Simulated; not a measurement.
GaBSb2 as one 8-atom ordering on the zincblende lattice, 8 atoms and 92 valence electrons in a cell of about 184 Å³, was run 4 times, each time on 4 threads of Intel(R) Xeon(R) Processor @ 2.50GHz (Skylake/Cascade Lake) (shared host). The times are single readings and vary with the host's load.

```tsv
run	k mesh	irreducible k	cutoff (eV)	plane waves	bands	SCF iterations	wall time	peak host memory (GiB)
relaxation, r2SCAN	6×6×4	47	500	4691	56	38	4.2 min	1.4
bands, PBE	6×6×4	47	420	3611	52	8	48 s	1
single point, r2SCAN	6×6×4	47	500	4691	52	7	55 s	1.3
single point, HSE06	4×4×2	14	420	3611	52	26	9.1 min	3.2
```

The slowest run (single point, HSE06) took about 11 times as long as the quickest (bands, PBE).
